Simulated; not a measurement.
Relaxed sheet of Y2CF2 (a trial structure of the M2XT2 fcc type):

```
CELL_PARAMETERS angstrom
3.55425 0.00000 0.00000
-1.77713 3.07807 0.00000
0.00000 0.00000 34.00000
ATOMIC_POSITIONS crystal
Y 0.33333 0.66667 0.54032
Y 0.66667 0.33333 0.45968
C 0.00000 0.00000 0.50000
F 0.66667 0.33333 0.57489
F 0.33333 0.66667 0.42511
```

Level of theory: DFT PBE+D3(BJ), scalar-relativistic, plane waves, PAW. Settings: cutoff 420 eV, Γ-centred mesh 9×9×1 on the computed 5-atom cell, Gaussian smearing of 0.02 eV; no spin polarisation. No periodic images along c.

Atoms relax at each strain; stress is positive in compression. Unstrained: gap 1.16 eV, thickness 5.092 Å.

Question: How does it respond to biaxial strain of -4, -2, +2, +4, +7 %?

Answer:
| strain (%) | ΔE (meV/cell) | σxx (N/m) | σyy (N/m) | gap | thickness (Å) |
| --- | --- | --- | --- | --- | --- |
| -4 | 214.5 | 8.45 | 8.45 | 0.77 eV | 5.269 |
| -2 | 51.8 | 3.94 | 3.94 | 0.96 eV | 5.179 |
| +2 | 48.7 | -3.43 | -3.43 | 1.25 eV | 5.012 |
| +4 | 187.6 | -6.36 | -6.36 | 1.36 eV | 4.934 |
| +7 | 543.3 | -9.92 | -9.92 | 1.49 eV | 4.823 |

An odd mesh misses points on the zone edge, so a gap read on it can be too wide.

Wall-clock times with 5 atoms in the input, where recorded: PBE+D3(BJ) relaxation (5 runs), 51 to 66 s each; PBE+D3(BJ) cell relaxation, 58 s. They ran on one thread (processor not recorded). The times give a sense of scale, and aren't a controlled comparison. The program was a development build.
